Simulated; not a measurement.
**ZnCd2Te3: stability and properties of the best candidate**

Aim: test the lowest cell that a structure search found for ZnCd2Te3, compute its properties.

Method: DFT PBE, scalar-relativistic, plane waves, PAW, unless a step names another level.

2 further runs of the same task are left out: 2 that didn't finish.

## (1) Starting point

Symmetry: Cc, No. 9, monoclinic system. The conventional cell has a = 7.918 Å, b = 13.743 Å, c = 7.903 Å, α = 90.00°, β = 109.29°, γ = 90.00°. Zn (site symmetry 1) is surrounded by 4 Te at 2.68 to 2.70 Å. Cd (site symmetry 1) has 4 Te at 2.86 to 2.87 Å as nearest neighbours. Cd (site symmetry 1) has 4 Te at 2.85 to 2.87 Å as nearest neighbours. Te (site symmetry 1) is surrounded by 1 Zn at 2.68 Å and 3 Cd at 2.86 Å. Te (site symmetry 1) is surrounded by 2 Zn at 2.69 to 2.70 Å and 2 Cd at 2.87 Å. Around Te (site symmetry 1) lie 1 Zn at 2.68 Å and 3 Cd at 2.85 to 2.86 Å.

As a file:

```
CELL_PARAMETERS angstrom
3.95890 -6.87132 0.00462
3.95890 6.87132 0.00462
-2.62009 0.00000 7.45642
ATOMIC_POSITIONS crystal
Zn 0.91945 0.07951 0.99927
Zn 0.07951 0.91945 0.49927
Cd 0.58349 0.41501 0.00003
Cd 0.24680 0.75444 0.99974
Cd 0.41501 0.58349 0.50003
Cd 0.75444 0.24680 0.49974
Te 0.55631 0.72485 0.88265
Te 0.19068 0.04052 0.86138
Te 0.87910 0.35984 0.88193
Te 0.04052 0.19068 0.36138
Te 0.72485 0.55631 0.38265
Te 0.35984 0.87910 0.38193
```

It came out lowest among 21 distinct ends of the trial cells. At a tolerance of 0.02 Å it has space group Cc (No. 9).

## (2) Kick test: the unmoved cell on a coarse mesh

Contents of input.yaml:

```yaml
crystal:
  lattice:
    - [2.6200871897, 0.0, -7.4564216169]
    - [7.9178086225, 0.0, 0.0092319393]
    - [3.9589043113, -6.8713159098, 0.0046159697]
  atoms:
    - { symbol: Zn, position: [0.0007324588, 0.0795118928, 0.8399420651] }
    - { symbol: Zn, position: [0.5007324588, 0.9194539579, 0.1600579349] }
    - { symbol: Cd, position: [0.9999709679, 0.4150132467, 0.1684735816] }
    - { symbol: Cd, position: [0.0002579141, 0.7544354636, 0.4923611367] }
    - { symbol: Cd, position: [0.4999709679, 0.5834868284, 0.8315264184] }
    - { symbol: Cd, position: [0.5002579141, 0.2467966003, 0.5076388633] }
    - { symbol: Te, position: [0.1173473607, 0.7248530723, 0.831456899] }
    - { symbol: Te, position: [0.1386210248, 0.040515176, 0.15016738] }
    - { symbol: Te, position: [0.1180702737, 0.3598405458, 0.5192601427] }
    - { symbol: Te, position: [0.6386210248, 0.190682556, 0.84983262] }
    - { symbol: Te, position: [0.6173473607, 0.5563099713, 0.168543101] }
    - { symbol: Te, position: [0.6180702737, 0.8791006886, 0.4807398573] }
basis:
  ecutwfc: 420
kpoints:
  mp_grid: { grid: [2, 2, 2] }
hamiltonian:
  xc: pbe
scf:
  occupations: { method: gaussian, width: 0.1 }
  lower_state_search: "off"
output:
  forces: true
  stress: true
  eigenvalues: true
```

The run is started by

```
dft run input.yaml --threads 1 --pin off --max-ram 2560MiB --backend cpu --events-out ev --progress --plain --runs-dir out
```

The log of the run, shortened:

```text
[...]
SCF converged after 8 iterations
Free energy (F): -81540.922462 eV
[...]
E sigma→0 (E₀):  -81540.922462 eV
Entropy (-TS):   -0.000000 eV (-0.000 meV/atom)
Fermi energy:    7.001140 eV
[...]
--- Forces (eV/Å), atoms counted from 1 ---
  atom   1  Zn    -0.00016933    -0.00274320     0.01177767
  atom   2  Zn    -0.00016933     0.00274320     0.01177767
  atom   3  Cd     0.00472197     0.00093310     0.00885870
  atom   4  Cd     0.00137852    -0.00137066     0.01324098
  atom   5  Cd     0.00472197    -0.00093310     0.00885870
  atom   6  Cd     0.00137852     0.00137066     0.01324098
  atom   7  Te    -0.02011412     0.00471627    -0.00817303
  atom   8  Te     0.00658152    -0.01956106    -0.01812478
[...]
--- Stress (GPa, compression-positive) ---
        0.028039       0.000000       0.098633
        0.000000       0.000042       0.000000
        0.098633       0.000000       0.011737
  P = ⅓ Tr σ = 0.0133 GPa (0.133 kbar)
--- Band table (eV; the first three rows and the last of 6) ---
[...]
```

It took 17 s on 1 thread of Arm Neoverse V2, shared host; peak memory 0.74 GiB.

The cell holds 12 atoms.

## (3) Kicked and relaxed without symmetry

Atoms are moved at random (σ = 0.05 Å a coordinate) and the cell is strained at random (σ = 1.5 % a component).

Contents of input.yaml:

```yaml
crystal:
  lattice:
    - [2.6087583174, -0.0517540136, -7.4796821723]
    - [7.9513439466, -0.0596059611, 0.0330744827]
    - [4.0274342462, -6.8530093122, -0.0129670598]
  atoms:
    - { symbol: Zn, position: [0.01385226, 0.0791504152, 0.8418180531] }
    - { symbol: Zn, position: [0.4883983771, 0.9172467529, 0.150040229] }
    - { symbol: Cd, position: [1.0061833654, 0.4042624079, 0.1685116868] }
    - { symbol: Cd, position: [-0.0029167889, 0.7551211363, 0.5007594481] }
    - { symbol: Cd, position: [0.5042642804, 0.5804720606, 0.8377531554] }
    - { symbol: Cd, position: [0.5043253339, 0.2510500659, 0.5053270799] }
    - { symbol: Te, position: [0.1091044637, 0.7293792222, 0.8313917641] }
    - { symbol: Te, position: [0.1471299936, 0.0473619069, 0.1450155847] }
    - { symbol: Te, position: [0.114315373, 0.3632650797, 0.5131657026] }
    - { symbol: Te, position: [0.6348469968, 0.1867867886, 0.8496237092] }
    - { symbol: Te, position: [0.6171671539, 0.5567283968, 0.1706383682] }
    - { symbol: Te, position: [0.6133291908, 0.8791757668, 0.4859552188] }
basis:
  ecutwfc: 420
kpoints:
  mp_grid: { grid: [2, 2, 2] }
hamiltonian:
  xc: pbe
scf:
  occupations: { method: gaussian, width: 0.1 }
  lower_state_search: "off"
output:
  forces: true
  stress: true
  eigenvalues: true
relax:
  adjacent_minimum: "off"
  f_tol: 0.025
  max_steps: 60
  cell: { stress_tol: 0.25 }
```

The run is started by

```
dft run input.yaml --threads 1 --pin off --max-ram 2560MiB --backend cpu --events-out ev --progress --plain --runs-dir out
```

The log of the run:

```text
Warning: RAYON_NUM_THREADS=4 ignored (pool sized by the plan → 1); use --threads N
Engine: dft, aarch64-unknown-linux-gnu
Pseudopotentials: kind: paw
Pseudopotential: Zn, paw, valence charge 12, recommended cutoff 420 eV (normal), Zn.paw
Pseudopotential: Cd, paw, valence charge 20, recommended cutoff 420 eV (normal), Cd.paw
Pseudopotential: Te, paw, valence charge 16, recommended cutoff 420 eV (normal), Te.paw
Functional definition: PBE
  parameter kappa = 0.804
  parameter beta = 0.06672455060314922
  exchange = pbe_x(kappa = kappa, mu = beta*pi^2/3)
  correlation = pbe_c(beta = beta)
Crystal: 12 atoms, lattice volume = 406.358 Å³
Basis set: ecut = 420 eV, 7939 PW (Γ), exchange–correlation on 108×108×108 points (8 copies of the dense FFT grid, shifted against one another)
Bands: 120, of which v1, the nominal top of the filled ones, is band 100 counted from 1 (99 counted from 0)
Symmetry: 1 space group operations
Space group: P1 (ITA 1), of the structure as read, at distance tolerance 7.4e-5 Å
k-points: 8
Non-local potential: Zn, projectors of the file, l = 0: 2, l = 1: 2, l = 2: 3, l = 3: 1
Non-local potential: Cd, projectors of the file, l = 0: 3, l = 1: 2, l = 2: 2, l = 3: 1
Non-local potential: Te, projectors of the file, l = 0: 2, l = 1: 2, l = 2: 2, l = 3: 2
PAW form: soft (Blöchl's): semilocal exchange-correlation on the pseudo side does not see the compensation charge
PAW one-centre angular grid: Zn, 590 points (default); XC on 64 Gauss nodes
PAW one-centre angular grid: Cd, 590 points (default); XC on 64 Gauss nodes
PAW one-centre angular grid: Te, 590 points (default); XC on 64 Gauss nodes
Initial density: superposition of atomic densities (neutral atoms: chi_scale 0, normalization atom), corrected by the library's trained network
Initial wavefunctions: pseudopotential atomic-orbital guess
Functional: x = pbe(κ = 0.804, μ = 0.2195149727645171), c = pbe(β = 0.06672455060314922)
SCF iter   1: F=—  HF=-81540.710206 eV  |F-HF|=—  |Δ(HF+E_count)|=         —  Δρ=9.06e-4  dr2=6.23e-3  ethr=1.77e-3  ⟨swp⟩=6.5  Hψ=3595  notcnv=0  defer=10
preconditioner: auto → Resta (q_TF=auto, 2.424 Å⁻¹)  ε∞=4.3  [insulator: Δε(μ)=0.629 eV  Ē_g=10.552 eV  σ=0.100 eV  W_gap=1.00  n_scr=86 (ndim 8)  ℏωp=19.1 eV  f_vac=0.178  D(μ)=0.00/eV (n_scr^D=0)  ε∞_Penn≈4.3]
SCF iter   2: F=—  HF=-81540.712502 eV  |F-HF|=—  |Δ(HF+E_count)|=   2.30e-3  Δρ=6.05e-4  dr2=2.85e-3  ethr=3.11e-6  ⟨swp⟩=3.1  Hψ=1926  notcnv=0  defer=12
SCF iter   3: F=—  HF=-81540.712477 eV  |F-HF|=—  |Δ(HF+E_count)|=   2.47e-5  Δρ=3.20e-4  dr2=3.15e-4  ethr=1.43e-6  ⟨swp⟩=2.0  Hψ=1277  notcnv=0  defer=12
SCF iter   4: F=—  HF=-81540.712515 eV  |F-HF|=—  |Δ(HF+E_count)|=   3.79e-5  Δρ=1.59e-4  dr2=1.36e-4  ethr=1.57e-7  ⟨swp⟩=2.0  Hψ=1277  notcnv=0  defer=12
SCF iter   5: F=—  HF=-81540.712478 eV  |F-HF|=—  |Δ(HF+E_count)|=   3.70e-5  Δρ=8.27e-5  dr2=3.85e-5  ethr=6.79e-8  ⟨swp⟩=2.0  Hψ=1067  notcnv=0  defer=12
SCF iter   6: F=—  HF=-81540.712652 eV  |F-HF|=—  |Δ(HF+E_count)|=   1.74e-4  Δρ=3.14e-5  dr2=4.86e-6  ethr=1.93e-8  ⟨swp⟩=2.0  Hψ=1277  notcnv=0  defer=12
SCF iter   7: F=—  HF=-81540.712657 eV  |F-HF|=—  |Δ(HF+E_count)|=   5.18e-6  Δρ=9.71e-6  dr2=3.93e-7  ethr=2.43e-9  ⟨swp⟩=2.0  Hψ=1613  notcnv=0  defer=12
SCF iter   8: F=—  HF=-81540.712658 eV  |F-HF|=—  |Δ(HF+E_count)|=   4.80e-7  Δρ=6.16e-6  dr2=1.05e-7  ethr=5.00e-11  ⟨swp⟩=11.5  Hψ=4872  notcnv=0
SCF iter   9: F=-81540.712658 eV  HF=-81540.712658 eV  |F-HF|=4.71e-9  |Δ(HF+E_count)|=   1.99e-8  Δρ=2.28e-6  dr2=2.01e-8  ethr=5.00e-11  ⟨swp⟩=5.2  Hψ=2730  notcnv=0
SCF 1 converged in 9 iterations: F = -81540.712658 eV  dr2 = 2.01e-8
relax step   1: F+E_penalty+E_count = -81540.71265755 eV  Δ(F+E_penalty+E_count) = +0.000e0 eV  max|allowed force component| = 6.385e-1 eV/Å  Δτ_max = 0.0000 Å  P = +0.179 GPa  Ω = 406.358 Å³  (9 SCF iters, dr2 threshold 1.00e-7 eV, accepted)
[... 15 lines left out ...]
relax step   2: F+E_penalty+E_count = -81540.84332799 eV  Δ(F+E_penalty+E_count) = -1.307e-1 eV  max|allowed force component| = 3.780e-1 eV/Å  Δτ_max = 0.1992 Å  P = +0.150 GPa  Ω = 404.476 Å³  energy of the carried Pulay correction = +4.425e-4 eV  (8 SCF iters, dr2 threshold 1.20e-6 eV, accepted)
[... 12 lines left out ...]
relax step   3: F+E_penalty+E_count = -81540.92308666 eV  Δ(F+E_penalty+E_count) = -7.976e-2 eV  max|allowed force component| = 2.651e-2 eV/Å  Δτ_max = 0.1059 Å  P = +0.028 GPa  Ω = 405.653 Å³  energy of the carried Pulay correction = +1.655e-4 eV  (7 SCF iters, dr2 threshold 1.20e-6 eV, accepted)
[... 10 lines left out ...]
relax step   4: F+E_penalty+E_count = -81540.92383816 eV  Δ(F+E_penalty+E_count) = -7.515e-4 eV  max|allowed force component| = 5.087e-3 eV/Å  Δτ_max = 0.0131 Å  P = -0.004 GPa  Ω = 405.996 Å³  energy of the carried Pulay correction = +8.499e-5 eV  (6 SCF iters, dr2 threshold 4.39e-8 eV, accepted)
[... 9 lines left out ...]
relax step   5: F+E_penalty+E_count = -81540.92373417 eV  Δ(F+E_penalty+E_count) = +1.040e-4 eV  max|allowed force component| = 5.064e-3 eV/Å  Δτ_max = 0.0000 Å  P = -0.004 GPa  Ω = 405.996 Å³  stress off target by 1.25e-2 GPa  SCF on the basis re-selected at this cell (its energy is not comparable with the rows above)  (5 SCF iters)
basis re-selected at this cell: Δ(F+E_penalty+E_count) = +1.040e-4 eV, ΔP = -0.000 GPa vs the last step (what re-selecting the basis moved, of the pressure what is left beyond the Pulay correction that the steps carried, after the strain that the cell walked since its last selection, with what the two solves' SCF thresholds leave and, on support functions, any second-order correction that the steps lacked; it is no measure of the basis error at this ecutwfc). This SCF's stress stands 1.25e-2 GPa from its target on what of the cell is left free (relax.cell.stress_tol is 2.50e-1 GPa) and its largest allowed force component is 5.06e-3 eV/Å (relax.f_tol is 2.50e-2 eV/Å): within both
SCF converged after 5 iterations
Free energy (F): -81540.923734 eV
Harris-Foulkes:  -81540.923734 eV  (|F-HF|=3.55e-9)
Internal energy: -81540.923734 eV  (E = F + TS)
E sigma→0 (E₀):  -81540.923734 eV
Entropy (-TS):   -0.000000 eV (-0.000 meV/atom)
Fermi energy:    6.997458 eV
--- Per-component energies (eV) ---
  E_band       = -3812.373875
  E_kinetic    = 3360.278806
  E_local      = -28911.511788  (includes V_loc(G=0)·N_el)
  E_nonlocal   = -498.561968
  E_hartree    = 14544.218877
  E_xc         = -1723.260166
  E_vxc        = -1610.136382  (∫ρ·V_xc dr)
  E_paw        = -47966.663083  (= ΣΔE_a)
  E_vpaw       = -5240.881717  (= ΣTr[D̂ρ^β])
  E_aug_tail   = -0.001717  (compensation charges beyond the density's cutoff)
  E_ewald      = -20345.422694
  E_smearing   = -0.000000  (= −TS)
  E_closure    = -0.000000  (closes the sum)
  Σ components = -81540.923734   (vs F -81540.923734, Δ=0.00e0)
--- Forces (eV/Å), atoms counted from 1 ---
  atom   1  Zn     0.00194568     0.00086643    -0.00427950
  atom   2  Zn     0.00169801    -0.00115807    -0.00506457
  atom   3  Cd    -0.00085675     0.00137389     0.00093895
  atom   4  Cd    -0.00203504    -0.00026912    -0.00005717
  atom   5  Cd    -0.00173135    -0.00102098     0.00170515
  atom   6  Cd    -0.00198545     0.00159254     0.00032804
  atom   7  Te    -0.00013560     0.00081259     0.00144919
  atom   8  Te    -0.00019972     0.00081828     0.00119437
  atom   9  Te     0.00065284     0.00205885     0.00033392
  atom  10  Te     0.00044557     0.00110900     0.00414285
  atom  11  Te     0.00136998    -0.00207116     0.00037580
  atom  12  Te     0.00083495    -0.00411085    -0.00107186
  max |Σ_I F_I| component: 4.83e-6 eV/Å
--- Stress (GPa, compression-positive) ---
       -0.000564       0.000912       0.000201
        0.000912       0.000585      -0.001906
        0.000201      -0.001906      -0.012170
  P = ⅓ Tr σ = -0.0040 GPa (-0.040 kbar)
--- Band table (eV; the first three rows and the last of 8) ---
  k-point 0: bands = ["-95.4180", "-95.4179", "-95.4136", "-95.4136", "-56.4881", "-56.4880", "-56.4771", "-56.4770", "-56.4770", "-56.4769", "-56.4768", "-56.4766", "-56.4759", "-56.4759", "-56.4740", "-56.4740", "-29.3549", "-29.3547", "-29.3517", "-29.3514", "-29.3491", "-29.3489", "-29.3438", "-29.3435", "-29.3423", "-29.3420", "-29.3004", "-29.3003", "-29.2987", "-29.2987", "-29.2968", "-29.2968", "-29.2956", "-29.2955", "-29.2943", "-29.2942", "-29.2923", "-29.2922", "-29.2916", "-29.2913", "-29.2869", "-29.2869", "-29.2866", "-29.2865", "-29.2855", "-29.2852", "-4.4303", "-3.9510", "-3.8121", "-3.8110", "-3.8084", "-3.8017", "-1.4892", "-1.4810", "-1.4741", "-1.4504", "-1.4327", "-1.4218", "-1.4173", "-1.3462", "-1.3420", "-1.3390", "-1.3213", "-1.3058", "-1.3045", "-1.3001", "-1.2952", "-1.2296", "-1.1427", "-1.0532", "-1.0355", "-1.0260", "0.0542", "0.1098", "0.1511", "0.1559", "0.1671", "0.1700", "0.1829", "0.1833", "0.2193", "0.2608", "2.1141", "2.2845", "2.4712", "2.7535", "2.7944", "4.0923", "4.1297", "4.3124", "4.3238", "5.0802", "5.0831", "5.3189", "5.4528", "5.9008", "5.9286", "6.6249", "6.6363", "6.6540", "7.3363", "8.3725", "9.4344", "9.7074", "10.2397", "10.2971", "11.0849", "11.2094", "11.2179", "11.3829", "11.4147", "11.6513", "11.7854", "11.7917", "11.9930", "12.4045", "12.5155", "13.4708", "13.4747", "13.5965"]
[... 3 lines left out ...]
--- Relaxed structure (4 steps of the walk, 4 accepted, 1 SCFs on fresh bases) ---
  F+E_penalty+E_count = -81540.92373417 eV   max|allowed force component| = 5.064e-3 eV/Å   (the final SCF, on the basis selected at the relaxed cell)
  cell:  # Å, volume = 405.9959 Å³
    - [2.58902219060619, -0.0007781841399833456, -7.455500783494668]
    - [7.907905344615357, -0.00028496039718671885, 0.038793508402861415]
    - [3.9540006876032576, -6.874691331024365, 0.01894460003677323]
  atoms:
    - { symbol: Zn, position: [0.0012807195121444322, 0.078714729464466, 0.8405335642247046] }
    - { symbol: Zn, position: [0.5010329747483311, 0.9193102932221767, 0.15940146653827575] }
    - { symbol: Cd, position: [0.9997271911576417, 0.4147719591585795, 0.1685791970860569] }
    - { symbol: Cd, position: [-0.0011279358711967676, 0.7549977548252915, 0.4925353487815477] }
    - { symbol: Cd, position: [0.4998927222522117, 0.5832231482572218, 0.831365403430829] }
    - { symbol: Cd, position: [0.4990076508372331, 0.24740099269331864, 0.5076724061862399] }
    - { symbol: Te, position: [0.11784944645693225, 0.7242848730911292, 0.8314790381612003] }
    - { symbol: Te, position: [0.13954314938596696, 0.0401235012246728, 0.1509640401517747] }
    - { symbol: Te, position: [0.11771900672658249, 0.36065328906933586, 0.5191211193822817] }
    - { symbol: Te, position: [0.6397577473423885, 0.19089989216978945, 0.8491308136857727] }
    - { symbol: Te, position: [0.6177043170416333, 0.5557886103914363, 0.16847416718853409] }
    - { symbol: Te, position: [0.6176130101101311, 0.8798309562325799, 0.4807434350827822] }
```

Wall time 2.4 min (1 thread of Arm Neoverse V2, shared host); peak memory 0.82 GiB.

Relaxation path:

| step | E - E(step 1) (eV/cell) | largest force component (eV/Å) | pressure (GPa) | volume (Å³) |
| --- | --- | --- | --- | --- |
| 1 | 0.0000 | 0.6385 | 0.18 | 406.36 |
| 2 | -0.1307 | 0.3780 | 0.15 | 404.48 |
| 3 | -0.2104 | 0.0265 | 0.03 | 405.65 |
| 4 | -0.2112 | 0.0051 | 0.00 | 406.00 |
| 5 | -0.2111 | 0.0051 | 0.00 | 406.00 |

Step 1 is the start. Step 5 repeats the geometry before it on a plane-wave basis chosen anew for that cell, so its energy need not be comparable with the rows above.

|  | before | after | change |
| --- | --- | --- | --- |
| a (Å) | 7.922 | 7.892 | -0.4 % |
| b (Å) | 7.952 | 7.908 | -0.5 % |
| c (Å) | 7.949 | 7.931 | -0.2 % |
| α (°) | 59.13 | 60.09 | +1.6 % |
| β (°) | 79.98 | 80.71 | +0.9 % |
| γ (°) | 71.01 | 71.13 | +0.2 % |
| volume (Å³/atom) | 33.86 | 33.83 | -0.1 % |
| shortest distance (Å) | 2.560 | 2.686 | +4.9 % |
| space group (0.01 Å) | P1 | Cc | changed |

Against the unmoved cell on the same mesh the energy changed by -0.1 meV/atom.

(Part 1 of 3 ends here.)
